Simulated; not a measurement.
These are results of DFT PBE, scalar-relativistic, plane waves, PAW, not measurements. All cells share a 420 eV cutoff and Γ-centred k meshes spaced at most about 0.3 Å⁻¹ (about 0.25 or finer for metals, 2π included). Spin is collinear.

Temperature and zero-point effects are left out.

Two forms of TiGePd3 were relaxed alike.

A. (parallel moments up to 1.5 μB)

```xyz
5
Lattice="4.6054 0.0000 0.0000 0.0000 4.6054 0.0000 0.0000 0.0000 4.6054" Properties=species:S:1:pos:R:3 pbc="T T T"
Ti    0.0000    0.0000    0.0000
Ge    2.3027    2.3027    2.3027
Pd    0.0000    2.3027    2.3027
Pd    2.3027    0.0000    2.3027
Pd    2.3027    2.3027    0.0000
```

B. (parallel moments up to 1.0 μB)

```xyz
5
Lattice="4.9607 0.0000 0.0000 0.0000 4.9607 0.0000 0.0000 0.0000 4.7107" Properties=species:S:1:pos:R:3 pbc="T T T"
Ti    0.0000    0.0000    2.3554
Ge    2.4804    2.4804    2.3554
Pd    0.0000    2.4804    2.3554
Pd    2.4804    0.0000    2.3554
Pd    2.4804    2.4804    0.0000
```

Question: Which is lower in energy, and by how much?

Answer: A is lower, by 231 meV/atom. A has the antiperovskite type, space group Pm-3m (No. 221), 19.5 Å³/atom and no gap on its mesh; B has space group P4/mmm (No. 123), 23.2 Å³/atom and no gap. Counting Pd or Ti atoms around Ge (for each partner element, those within 1.25 times its shortest distance or 1.15 times the sum of covalent radii, where it is the nearest in units of that sum or under 1.3; a plus sign parts groups by distance over the sum of covalent radii), A has Ge 6 and B has Ge 6+4. The denser one is the lower, and pressure would at first widen the difference. Even the lower one lies +0.20 eV/atom against the reference forms of the elements (uncorrected), so neither is stable at this level. In A, Ti has 12 Pd at 3.26 Å; Ge has 6 Pd at 2.30 Å; Pd has 2 Ge at 2.30 Å, 4 Ti at 3.26 Å and 8 Pd at 3.26 Å. In B, around Ti lie 4 Pd at 2.48 Å; Ge is surrounded by 6 Pd at 2.36–2.48 Å and 4 Ti at 3.51 Å; around Pd on a site of symmetry mmm lie 2 Ge at 2.48 Å and 2 Ti at 2.48 Å; 1 more site not described. Both come from invented guesses.

The magnetic state reached may not be the lowest. Cells relaxed within their symmetry can be saddle points. Some candidate types were left out of the draw beforehand, so a known form may be missing.
